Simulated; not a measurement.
The guess for LiAl3O was proposed by analogy with related compounds (P3m1, No. 156). Its size is a guess.

```
Li Al O
1.0
     2.85000    0.00000    0.00000
    -1.42500    2.46817    0.00000
     0.00000    0.00000    9.20000
Li Al O
1 3 1
Direct
  0.66667 0.33333 0.25000
  0.00000 0.00000 0.00000
  0.00000 0.00000 0.50000
  0.33333 0.66667 0.75000
  0.33333 0.66667 0.10900
```

Computed with DFT PBE, scalar-relativistic, plane waves, PAW. Cutoff 420 eV, Gaussian smearing, Γ-centred meshes. Cell and atoms relax first on a coarse mesh, the cell is then made exact in the group found at 0.06 to 0.08 Å, and last on a converged mesh; the steps can't lower the symmetry of their start. No spin polarisation.

A guess keeps its type if space group and coordination stay and the shape of the cell changes little (axis ratios within about 15 %, angles within 6°); the volume may change.

Task: Will the relaxed cell still be of the starting type?

Result: It keeps its type. The symmetry stays P3m1 (No. 156). The volume per atom grows by 3.8 %, from 12.9 to 13.4 Å³. The shortest distance goes from 1.93 Å (Al–O) to 1.99 Å (Al–O). The ratio c/a of the conventional cell changes by a factor of 0.99. Counting neighbours within 15 % of an atom's shortest distance, the start has Al 3/12, Li 3, O 6 and the end Al 3/12, Li 3, O 6.

The zero of energy is the elements' standard structures at the same level (O₂ as a molecule); no fitted shifts are applied.

Task: At what energy does it end?

Result: −0.89 eV/atom.

The last run used a 12×12×4 mesh (in the run's order of axes) for its 5-atom cell and Gaussian smearing of 0.10 eV. Symmetry constrained the relaxation, so the result can be a saddle point. Another cell of the same search, in P-3m1, lies 159 meV/atom lower, so this cell isn't the stable form at this level.

In counts of neighbours, a slash parts the counts of unlike sites.

Wall time of the runs, where recorded: PBE single point (2 runs, 5 atoms), 6.3 to 6.4 s each; PBE cell relaxation (3 runs, 5 to 10 atoms), 6.8 to 39 s each. They ran on one thread of AMD EPYC 7R43 (Zen 3). Launch command: `dft run input.yaml --threads 1 --pin off --max-ram 2560MiB --backend cpu --events-out ev --progress --plain --runs-dir out`. The times give a sense of scale, and aren't a controlled comparison. The hosts were shared, and the program was a development build.
